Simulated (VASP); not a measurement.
Crystal: RbSi.

```
Rb Si
1.0
     4.01343    0.00000    0.00000
     0.00000    4.01343    0.00000
     0.00000    0.00000    4.01343
Rb Si
1 1
Direct
  0.00000 0.00000 0.00000
  0.50000 0.50000 0.50000
```

The cell was built by a generator and needn't be a form met in nature.

```yaml
Program: VASP 6.6.1
Task: relaxation of cell and atoms
Functional: PBE
Potentials_or_basis: VASP PAW PBE potentials, release 64 (Rb_sv, Si)
Cutoff: 600 eV
k_mesh: 7 × 7 × 7
Occupations: gaussian, width 0.05 eV
Spin: no spin polarisation
```

At the start: pressure 0.9 GPa; volume 32.32 Å³/atom.

Task: How do energy, volume and symmetry change on relaxing?

Result: Over 4 steps the energy falls by 4.3 meV/atom and the volume is 33.97 Å³/atom (+5.1 %); space group Pm-3m (No. 221, to 0.05 Å).

The path:
```csv
step,energy change (eV),largest force (eV/Å),pressure (GPa),volume (Å³)
1,0.0000,0.0000,0.88,64.65
2,-0.0066,0.0000,0.40,66.32
3,-0.0085,0.0000,-0.07,68.23
4,-0.0086,0.0000,0.00,67.94
```

Final structure:
```xyz
2
Lattice="4.0805 0.0000 0.0000 0.0000 4.0805 0.0000 0.0000 0.0000 4.0805" Properties=species:S:1:pos:R:3 pbc="T T T"
Rb    0.0000    0.0000    0.0000
Si    2.0403    2.0403    2.0403
```

Run time: the PBE cell relaxation behind this (2 atoms in its input) took 73 s of wall time on one MPI rank of Intel Xeon Platinum 8375C (Ice Lake). The command was `mpirun -np 1 vasp_std > vasp.out`. The host was shared with other jobs.
